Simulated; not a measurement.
**K2Ag4Se3 — field gradients at the nuclei**

The cell is a structure deposited in the COD, ions relaxed with PBE at fixed cell.

Space group C2/m (No. 12); a = 17.7700, b = 4.4470, c = 11.8560 Å, β = 108.40°.

```
site  Wyckoff  site symmetry       x       y       z
  K1       4i              m  0.1862  0.0000  0.3437
  K3       4i              m  0.3371  0.0000  0.1629
 Ag5       4i              m  0.5877  0.0000  0.0816
 Ag7       4i              m  0.5905  0.0000  0.5178
 Ag9       4i              m  0.0090  0.0000  0.8778
Ag11       4i              m  0.0185  0.0000  0.6298
Se13       4i              m  0.1651  0.0000  0.6182
Se15       4i              m  0.1486  0.0000  0.0410
Se17       4i              m  0.4651  0.0000  0.7229
```

One atom of each set is listed; the run and its k-mesh use a cell of 18 atoms with edges of 9.16, 9.16, 11.86 Å.

The numbers come from a DFT calculation (r2SCAN, plane waves and PAW, scalar-relativistic, 500 eV cutoff, Γ-centred 8×8×3 k-points, Fermi–Dirac smearing 0.05 eV).

V_zz is the principal component of the electric field gradient with the largest magnitude, η = (V_xx − V_yy)/V_zz and C_Q = eQV_zz/h.

K-39: I = 3/2, Q = 60.30 mb. Quadrupole moments are those of Pyykkö's year-2017 table.

```tsv
site	atoms	first shell	V_xx, V_yy, V_zz (10²¹ V/m²)	η	C_Q (MHz)
K1	2	6 Se at 3.37–3.44 Å	-0.15, -0.32, 0.47	0.36	0.684
K3	2	6 Se at 3.20–3.43 Å	0.17, 0.33, -0.50	0.33	-0.734
Ag5	2	3 Se at 2.58–2.76 Å; also 2 Ag at 2.94 Å	-1.38, -11.53, 12.92	0.79	–
Ag7	2	3 Se at 2.67–2.71 Å	-3.15, -8.42, 11.57	0.46	–
Ag9	2	4 Se at 2.62–3.24 Å; also 6 Ag at 2.94–3.26 Å	1.24, 4.96, -6.20	0.60	–
Ag11	2	3 Se at 2.65–2.78 Å; also 6 Ag at 2.94–3.10 Å	-1.65, -6.31, 7.96	0.59	–
Se13	2	3 Ag at 2.65–2.67 Å	1.19, 14.71, -15.90	0.85	–
Se15	2	3 Ag at 2.58–2.62 Å; also 1 K at 3.20 Å, 1 Ag at 3.24 Å	0.88, 11.69, -12.58	0.86	–
Se17	2	6 Ag at 2.71–2.83 Å	5.68, 15.41, -21.1	0.46	–
```

At Ag7 and Ag11 V_zz stands upright on the plane through its three neighbours (within 2°) in each case. At Ag9 V_zz points along its shortest bond, to Se (within 10°).

Ag, Se have no stable isotope with a ground-state quadrupole moment in the table, so no C_Q is given.

Without spin–orbit coupling (the program notes it for Ag) the gradients can shift by some per cent, and by up to a factor of two, as the program warns. With a gap of 0.3 eV under a smearing of 0.05 eV the band edges are partly filled, so small gradients can hang on the smearing and the k-mesh.

Timing: the run behind this (18 atoms in its input) needed 3.8 min (wall time) on 4 threads of Arm Neoverse V1. The command was `dft run input.yaml --threads 4 --pin off --max-ram 8192MiB --backend cpu --events-out ev --progress --plain --runs-dir out`. The host was shared with other jobs. The program was a development build.
